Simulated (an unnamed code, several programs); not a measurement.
An ordered 4-atom cell of MgHgO₂ on the zincblende lattice (P-4m2), relaxed with r2SCAN in the unnamed code (plane waves, PAW): space group P-4m2 (No. 115), tetragonal; a = 3.388 Å, c = 5.039 Å in the conventional setting, 14.46 Å³ an atom. Mg is surrounded by 4 O at 1.98 Å; O is surrounded by 2 Mg at 1.98 Å and 2 Hg at 2.26 Å; Hg is surrounded by 4 O at 2.26 Å. The cell was then scaled with its shape and fractional coordinates held, which makes it stiffer than a relaxed compression. No spin polarisation and no zero-point or thermal motion; the cell was built from a prototype and may be hypothetical.

```tsv
V (Å³/atom)	E (meV/atom)
13.593	20.29
14.460	0.00
14.894	4.23
15.328	16.14
```

Q: Pass a cubic E = c₀ + c₁u + c₂u² + c₃u³, with u = V − 14.569 Å³, through these points.

A: c₀ = 0.26, c₁ = +4.966, c₂ = 23.249, c₃ = -2.9353 (meV and Å³).

Q: Where is the minimum, and what bulk modulus follows?

A: dE/du = 0 at u = -0.105, so V₀ = 14.46 Å³. B = V₀ d²E/dV² = 14.46 × (2c₂ + 6c₃u) = 14.46 × 48.342 = 699 meV/Å³, and 1 meV/Å³ is 0.16022 GPa: 112 GPa. A third-order Birch-Murnaghan fit to all five points gives 14.46 Å³ and 111 GPa.

Q: Predict the energy and the pressure at the withheld volume, 14.026 Å³.

A: With u = -0.543: E ≈ 4.89 meV and P = −dE/dV ≈ +3.67 GPa. The run gives 4.81 meV and, from its stress, +3.64 GPa.

Cost: 5 of the runs behind this (r2SCAN single point; inputs of 4 atoms) took 5.5 to 5.9 s of wall time each (median 5.7 s), on 2 threads of Arm Neoverse V1. Launch command: `dft run input.yaml --threads 2 --pin off --max-ram 2764MiB --backend cpu --events-out ev --progress --plain --runs-dir out`. The hosts were shared with other jobs. The unnamed code was a development build.
